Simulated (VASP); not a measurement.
# F₂: self-consistent run

F₂, molecule in box, 2 atoms in the cell. RevPBE; PAW potentials F (PBE set).

The cell is changed on purpose: last atom moved by 0.08 Å along z.

What the run is for: forces.

## Input

INCAR:
```
SYSTEM = F
  GGA = RE
  ISMEAR = 0
  SIGMA = 0.03
  LWAVE = .FALSE.
  LCHARG = .FALSE.
  ISIF = 0
  PREC = Accurate
  LASPH = .TRUE.
  LREAL = .FALSE.
  ALGO = Normal
  EDIFF = 1E-8
  NELM = 120
  GGA_COMPAT = .FALSE.
  ENCUT = 720
  EFERMI = MIDGAP
  NELMDL = -8
  NBANDS = 27
```

KPOINTS:
```
k-points
0
Gamma
  1 1 1
```

POSCAR:
```
F
1.0
   11.0000000000      0.0000000000      0.0000000000
    0.0000000000     10.0000000000      0.0000000000
    0.0000000000      0.0000000000     10.0000000000
F
2
Direct
    0.4481000000      0.5233400000      0.4739000000
    0.5542636400      0.4808600000      0.5409000000
```

Commands:
```
cat potpaw_PBE.64/F/POTCAR > POTCAR
mpirun -np 1 vasp_gam > vasp.out
```

## Result

- Gap on the mesh (eV): 3.624
- Fermi level (eV): -7.448

Levels at the zone centre (eV from the valence top there):

| 1 | 2 | 3 |
|---|---|---|
| 0.000 | 0.000 | 3.624 |

The largest force is 0.649 eV/A.

VASP 6.6.1 took 95 s on 1 core (AMD EPYC 9R45 (Zen 5)), a shared host.
